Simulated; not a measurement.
An input:

```yaml
crystal:
  lattice:
    - [3.6535431712, 0.0, 0.0]
    - [-1.8267715856, 3.1640612001, 0.0]
    - [0.0, 0.0, 5.6988610241]
  atoms:
    - { symbol: "Y", position: [0.3333333333, 0.6666666667, 0.25] }
    - { symbol: "Y", position: [0.6666666667, 0.3333333333, 0.75] }
hamiltonian:
  xc: pbe
  pseudopotentials:
    kind: paw
    paw:
      "Y": "pseudopotentials/Y.paw"
basis:
  ecutwfc: 420
  fft_grid_basis: typed
kpoints:
  mp_grid: { grid: [10, 10, 6], shift: [0, 0, 0] }
magnetization:
  spin_polarized: false
scf:
  occupations: { method: gaussian, width: 0.03 }
  lower_state_search: "off"
output:
  stress: true
  write_density: true
  write_potential: true
  elf: true
  volumetric_format: npy
```

Output

```
Engine: dft, x86_64-unknown-linux-gnu
Pseudopotentials: kind: paw
Pseudopotential: Y, paw, valence charge 11, recommended cutoff 420 eV (normal) 
Functional definition: PBE
  parameter kappa = 0.804
  parameter beta = 0.06672455060314922
  exchange = pbe_x(kappa = kappa, mu = beta*pi^2/3)
  correlation = pbe_c(beta = beta)
Crystal: 2 atoms, lattice volume = 65.879 Å³
Basis set: ecut = 420 eV, 1255 PW (Γ)
Bands: 15, of which v1, the nominal top of the filled ones, is band 11 counted from 1 (10 counted from 0)
Symmetry: 24 space group operations
Space group: P63/mmc (ITA 194), of the structure as read, at distance tolerance 4.0e-5 Å
k-points: 56 of 600
Non-local potential: Y, projectors of the file, l = 0: 3, l = 1: 2, l = 2: 2, l = 3: 1
PAW form: soft (Blöchl's): semilocal exchange-correlation on the pseudo side does not see the compensation charge
PAW one-centre angular grid: Y, 590 points (default); XC on 64 Gauss nodes
Initial density: superposition of atomic densities (neutral atoms: chi_scale 0, normalization atom), corrected by the library's trained network
Initial wavefunctions: pseudopotential atomic-orbital guess
Functional: x = pbe(κ = 0.804, μ = 0.2195149727645171), c = pbe(β = 0.06672455060314922)
SCF iter   1: F=—  HF=-7697.342368 eV  |F-HF|=—  |Δ(HF+E_count)|=         —  Δρ=1.67e-3  dr2=1.50e-3  ethr=1.77e-3  ⟨swp⟩=4.6  Hψ=3718  notcnv=0
SCF iter   2: F=—  HF=-7697.342738 eV  |F-HF|=—  |Δ(HF+E_count)|=   3.70e-4  Δρ=1.07e-3  dr2=5.90e-4  ethr=6.81e-6  ⟨swp⟩=2.1  Hψ=1838  notcnv=0  defer=1
SCF iter   3: F=—  HF=-7697.343079 eV  |F-HF|=—  |Δ(HF+E_count)|=   3.42e-4  Δρ=2.28e-4  dr2=4.84e-5  ethr=2.68e-6  ⟨swp⟩=2.0  Hψ=980  notcnv=0  defer=1
SCF iter   4: F=—  HF=-7697.343066 eV  |F-HF|=—  |Δ(HF+E_count)|=   1.30e-5  Δρ=1.23e-4  dr2=6.98e-6  ethr=2.20e-7  ⟨swp⟩=2.4  Hψ=1187  notcnv=0  defer=1
iter 5 did not close the SCF: its close was put off for the readings that it lacked (scf_convergence_deferred on its scf_iter line)
SCF iter   5: F=-7697.343066 eV  HF=-7697.343066 eV  |F-HF|=9.40e-9  |Δ(HF+E_count)|=   2.40e-8  Δρ=1.20e-5  dr2=6.41e-8  ethr=3.17e-8  ⟨swp⟩=2.1  Hψ=1318  notcnv=0  defer=1
SCF iter   6: F=-7697.343066 eV  HF=-7697.343066 eV  |F-HF|=6.05e-9  |Δ(HF+E_count)|=   7.29e-9  Δρ=4.18e-6  dr2=9.21e-9  ethr=2.91e-10  ⟨swp⟩=6.2  Hψ=4727  notcnv=0
SCF 1 converged in 6 iterations: F = -7697.343066 eV  dr2 = 9.21e-9
SCF converged after 6 iterations
Free energy (F): -7697.343066 eV
Harris-Foulkes:  -7697.343066 eV  (|F-HF|=6.05e-9)
Internal energy: -7697.342225 eV  (E = F + TS)
E sigma→0 (E₀):  -7697.342645 eV
Entropy (-TS):   -0.000841 eV (-0.421 meV/atom)
Fermi energy:    9.292445 eV
--- Per-component energies (eV) ---
  E_band       = -244.592549
  E_kinetic    = 608.684886
  E_local      = -1230.865207  (includes V_loc(G=0)·N_el)
  E_nonlocal   = 100.241248
  E_hartree    = 390.362660
  E_xc         = -345.690769
  E_vxc        = -396.826680  (∫ρ·V_xc dr)
  E_paw        = -5650.711280  (= ΣΔE_a)
  E_vpaw       = -106.548931  (= ΣTr[D̂ρ^β])
  E_aug_tail   = 0.000007  (compensation charges beyond the density's cutoff)
  E_ewald      = -1569.363770
  E_smearing   = -0.000841  (= −TS)
  E_closure    = -0.000000  (closes the sum)
  Σ components = -7697.343066   (vs F -7697.343066, Δ=0.00e0)
--- Stress (GPa, compression-positive) ---
        0.045765      -0.000000       0.000000
        0.000000       0.045765       0.000000
        0.000000       0.000000      -0.617435
  P = ⅓ Tr σ = -0.1753 GPa (-1.753 kbar)
--- Band table (eV; the first three rows and the last of 56) ---
  k-point 0: bands = ["-33.3599", "-33.2854", "-13.6474", "-13.1784", "-13.1784", "-13.0871", "-13.0871", "-13.0486", "4.6582", "7.4686", "10.2120", "11.0401", "11.0401", "11.3896", "11.6538"]
  k-point 1: bands = ["-33.3550", "-33.2904", "-13.6094", "-13.1723", "-13.1723", "-13.0933", "-13.0933", "-13.0911", "4.8396", "7.3341", "10.0647", "10.9435", "10.9435", "11.2122", "11.4996"]
  k-point 2: bands = ["-33.3414", "-33.3041", "-13.5041", "-13.2052", "-13.1557", "-13.1557", "-13.1101", "-13.1101", "5.3518", "6.8484", "9.9869", "10.7668", "10.8662", "10.8662", "11.1959"]
  k-point 55: bands = ["-33.2851", "-33.2851", "-13.5309", "-13.5309", "-13.3678", "-13.3678", "-13.1515", "-13.1515", "8.5871", "8.5871", "9.2509", "9.2509", "9.7114", "9.7114", "12.0004"]
```

Command:

```sh
dft run input.yaml --threads 1 --pin off --max-ram 3584MiB --backend cpu --events-out ev --progress --plain --runs-dir out
```

On 1 thread of Intel(R) Xeon(R) Platinum 8259CL CPU @ 2.50GHz (Skylake/Cascade Lake) (shared host) this took about 4.5 s of wall time and 4.5 s of CPU time.
